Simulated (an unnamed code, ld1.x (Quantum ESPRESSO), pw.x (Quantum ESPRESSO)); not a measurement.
## nitrogen: does the TM potential hold in the solid?

nitrogen (N), norm-conserving Troullier–Martins (Kleinman–Bylander form), made with ld1.x (Quantum ESPRESSO) 7.5 (PBE, scalar-relativistic). Core [He], reference 2s2 2p3. Waves: 2p (bound): rc 1.80 bohr; 3d channel at 0.35 Ry: rc 1.75 bohr; 2s (bound): rc 1.15 bohr. Local part: the s channel. Core correction: none.

Atomic tests: cutoffs needed: 45 Ry and 110 Ry (the cutoffs (Ry, on a coarse ladder) from which the occupation-weighted sum of valence levels, in a spherical-Bessel basis at the reference potential, stays within 10 and 1 mRy of its value at 400 Ry); ghost test: no extra level below or beside the all-electron valence levels (p, d, s, f tested) (spherical-Bessel basis up to 400 Ry, 20 bohr box); largest excitation error: +1919 meV (all-electron minus pseudo) for 2s1 2p0, out of 7 test configurations.

Crystal test: fcc N in pw.x 7.5, no spin, 18³ k-points, Fermi–Dirac smearing 0.01 Ry, cutoffs 135/540 Ry. The reference is all-electron LAPW (unnamed code) with the same functional, mesh and smearing; V0 and B0 come from Birch–Murnaghan fits to the pressures at five volumes. Errors are pseudo minus all-electron; Δ is the rms difference of the E(V) curves that follow from these fits, minima aligned, over ±6 % about the mean V0. Mesh and smearing are coarse, so the numbers serve the comparison and aren't converged zero-temperature values; the lattice is a test structure that the element need not adopt. Spin polarisation is left out.

All-electron: a0 = 3.123 Å (V0 = 7.61 Å³/atom), B0 = 177.0 GPa.

Q: How far does the potential miss the all-electron equation of state?

A: mean pressure error (GPa): +0.72; a0 (Å): 3.127; a0 error (%): +0.13; B0 error (%): -0.6; Δ (meV/atom): 1.2.

```json
{"V (Å³/atom)": "7.222", "P all-electron (GPa)": "10.44", "P pseudo (GPa)": "11.26"}
{"V (Å³/atom)": "7.412", "P all-electron (GPa)": "5.03", "P pseudo (GPa)": "5.80"}
{"V (Å³/atom)": "7.602", "P all-electron (GPa)": "0.28", "P pseudo (GPa)": "0.99"}
{"V (Å³/atom)": "7.792", "P all-electron (GPa)": "-3.90", "P pseudo (GPa)": "-3.24"}
{"V (Å³/atom)": "7.982", "P all-electron (GPa)": "-7.58", "P pseudo (GPa)": "-6.95"}
```

Q: At the middle volume, how do free energy and pressure move when the wave cutoff is lowered (ecutrho kept at four times it)?

A:

| cutoff (Ry) | shift of F (meV/atom) | shift of P (GPa) |
| --- | --- | --- |
| 61 | +74.1 | -0.39 |
| 81 | +43.3 | -2.22 |
| 108 | +5.5 | -0.92 |

Input at the middle volume:

```
&control
  calculation='scf', prefix='x', pseudo_dir='./', outdir='./tmp', tstress=.true., disk_io='none'
/
&system
  ibrav=0, nat=1, ntyp=1, ecutwfc=135, ecutrho=540, nbnd=9,
  occupations='smearing', smearing='fd', degauss=0.01
/
&electrons
  conv_thr=1e-09, mixing_beta=0.4, electron_maxstep=70
/
ATOMIC_SPECIES
N 1.0 N.UPF
CELL_PARAMETERS angstrom
  0.00000000 1.56062762 1.56062762
  1.56062762 0.00000000 1.56062762
  1.56062762 1.56062762 0.00000000
ATOMIC_POSITIONS crystal
N 0.0000 0.0000 0.0000
K_POINTS automatic
18 18 18 0 0 0
```

```bash
pw.x < N.scf.in > N.scf.out
```

Lines of the output:

```
Message from routine setup:
     using ibrav=0 with symmetry is DISCOURAGED, use correct ibrav instead
     lattice parameter (alat)  =       4.1707  a.u.
     unit-cell volume          =      51.3008 (a.u.)^3
     number of electrons       =         5.00
     number of Kohn-Sham states=            9
     kinetic-energy cutoff     =     135.0000  Ry
     charge density cutoff     =     540.0000  Ry
     scf convergence threshold =      1.0E-09
     Exchange-correlation= PBE
     number of k points=   195  Fermi-Dirac smearing, width (Ry)=  0.0100
     iteration #  1     ecut=   135.00 Ry     beta= 0.40
     total energy              =     -19.45727430 Ry
     estimated scf accuracy    <       0.00035104 Ry
     iteration #  2     ecut=   135.00 Ry     beta= 0.40
     total energy              =     -19.45728917 Ry
     estimated scf accuracy    <       0.00008195 Ry
     iteration #  3     ecut=   135.00 Ry     beta= 0.40
     total energy              =     -19.45730115 Ry
     estimated scf accuracy    <       0.00000300 Ry
     iteration #  4     ecut=   135.00 Ry     beta= 0.40
     the Fermi energy is     8.2934 ev
!    total energy              =     -19.45730140 Ry
     estimated scf accuracy    <          8.5E-10 Ry
     smearing contrib. (-TS)   =      -0.00317572 Ry
     The total energy is F=E-TS. E is the sum of the following terms:
     one-electron contribution =       2.95330165 Ry
     hartree contribution      =       1.68598223 Ry
     xc contribution           =      -4.66048644 Ry
     ewald contribution        =     -19.43292312 Ry
     convergence has been achieved in   4 iterations
          total   stress  (Ry/bohr**3)                   (kbar)     P=        9.93
     Message from routine punch:
     Nothing written, as per user request (disk_io='none')
```

The run at the middle volume (195 k-points, 4 iterations) took about 13 s on one core of a shared host (Neoverse-V1, 32 threads, 247 GiB, load 19).
